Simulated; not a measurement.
Computed with DFT PBE, scalar-relativistic, plane waves, PAW, and for the lanthanide a 4f-in-core norm-conserving potential. All cells share a 690 eV cutoff and Γ-centred k meshes spaced at most about 0.3 Å⁻¹ (about 0.25 or finer for metals, 2π included). No spin polarisation.

Temperature and zero-point effects are left out.

Two forms of HoAlTe3 were relaxed alike.

A.

```
Ho Al Te
1.0
     3.59137    2.07348    4.24765
    -3.59137    2.07348    4.24765
     0.00000   -4.14696    4.24765
Ho Al Te
1 1 3
Cartesian
  0.0000 0.0000 0.0000
  0.0000 0.0000 6.3715
  0.0000 -2.0735 2.1238
  1.7957 1.0367 2.1238
  -1.7957 1.0367 2.1238
```

B.

```
Ho Al Te
1.0
     5.73716    0.00000    0.00000
     0.00000    3.21311    5.29428
     0.00000   -3.21311    5.29428
Ho Al Te
1 1 3
Direct
  0.00000 0.44123 0.44123
  0.50000 0.21411 0.21411
  0.00000 0.43859 0.94662
  0.50000 0.47115 0.47115
  0.00000 0.94662 0.43859
```

Problem. Which would you expect to be lower, and how large is the difference?

Solution. B is lower, by 228 meV/atom. A has space group R-3m (No. 166), 38.0 Å³/atom and no gap on its mesh; B has space group Amm2 (No. 38), 39.0 Å³/atom and no gap. Counting Te atoms around Al and Ho (those within 1.25 times the shortest such distance or 1.15 times the sum of covalent radii, 1.27 where that leaves under three; a plus sign parts nearer from farther groups; the shortest distance is added where it exceeds 1.18 times the sum of covalent radii), A has Ho 6, Al 6 from 3.6 Å and B has Ho 6, Al 1+4. In A, Ho has 6 Te at 2.97 Å; around Al lie 6 Te at 3.59 Å; Te has 2 Ho at 2.97 Å, 4 Te at 3.59 Å and 2 Al at 3.59 Å. In B, Ho has 2 Te at 2.89 Å, 4 Te at 3.07–3.12 Å and 2 Al at 3.74 Å; Al is surrounded by 1 Te at 2.72 Å, 4 Te at 3.28 Å and 2 Ho at 3.74 Å; Te on a site of symmetry m is surrounded by 2 Ho at 3.07–3.12 Å, 2 Te at 3.16–3.26 Å and 2 Al at 3.28 Å; 1 more site not described. Both come from invented guesses.

Spin–orbit coupling, which can matter for Te, is left out. Cells relaxed within their symmetry can be saddle points.

The lanthanide is trivalent by construction, without f bands, f moments or other valences.
